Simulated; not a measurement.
A trial cell of C, before relaxation:

```cif
data_structure
_symmetry_space_group_name_H-M 'P 1'
_symmetry_Int_Tables_number 1
_cell_length_a 4.6522
_cell_length_b 4.6522
_cell_length_c 4.6522
_cell_angle_alpha 60.000
_cell_angle_beta 60.000
_cell_angle_gamma 60.000
_cell_volume 71.20
loop_
_atom_site_label
_atom_site_type_symbol
_atom_site_fract_x
_atom_site_fract_y
_atom_site_fract_z
_atom_site_occupancy
C1 C 0.25000 0.25000 0.25000 1
C2 C 0.88598 0.88598 0.88598 1
C3 C 0.88598 0.88598 0.34205 1
C4 C 0.88598 0.34205 0.88598 1
C5 C 0.34205 0.88598 0.88598 1
C6 C 0.65795 0.11402 0.11402 1
C7 C 0.11402 0.11402 0.65795 1
C8 C 0.11402 0.65795 0.11402 1
C9 C 0.11402 0.11402 0.11402 1
C10 C 0.75000 0.75000 0.75000 1
```

All numbers below come from DFT PBE, scalar-relativistic, plane waves, PAW. Cutoff 420 eV, Gaussian smearing, Γ-centred meshes. Cell and atoms relax first on a coarse mesh and then on a converged one. In between, the cell is made exact in the group found at 0.06 Å. The steps can't lower the symmetry of their start. No spin polarisation.

A guess keeps its type if space group and coordination stay and the shape of the cell changes little (axis ratios within about 15 %, angles within 6°); the volume may change.

Question: Does it keep its structure type, or change into something else?

Answer: It keeps its type. The symmetry stays Fm-3m (No. 225). The volume per atom grows by 5.3 %, from 7.1 to 7.5 Å³. The shortest distance goes from 1.50 Å (C–C) to 1.54 Å (C–C). Counting neighbours within 15 % of an atom's shortest distance, the start has C 4 and the end C 4.

Energies count from the standard state of C at the same level.

Question: At what energy does it end?

Answer: +0.728 eV/atom. So it is a metastable form at best.

The last run used an 8×8×8 mesh for its 10-atom cell and Gaussian smearing of 0.02 eV. The reference form of C is held partly by dispersion forces, which this level lacks. A later test with randomly moved atoms came back to the same energy, though modes that don't fit the test's cell weren't probed. Another cell of C relaxed alike, in P6_3/mmc, lies 0.31 eV/atom lower, so this cell isn't the stable form at this level.

Wall time of the runs, where recorded: PBE single point (10 atoms), 0.63 s; PBE cell relaxation (3 runs, 6 to 10 atoms), 3.2 to 8.4 s each. They ran on one thread of Intel Xeon 6975P-C (Granite Rapids). Launch command: `dft run input.yaml --threads 1 --pin off --max-ram 2560MiB --backend cpu --events-out ev --progress --plain --runs-dir out`. Each time covers all that its run computed. The hosts were shared with other jobs. The program was a development build.
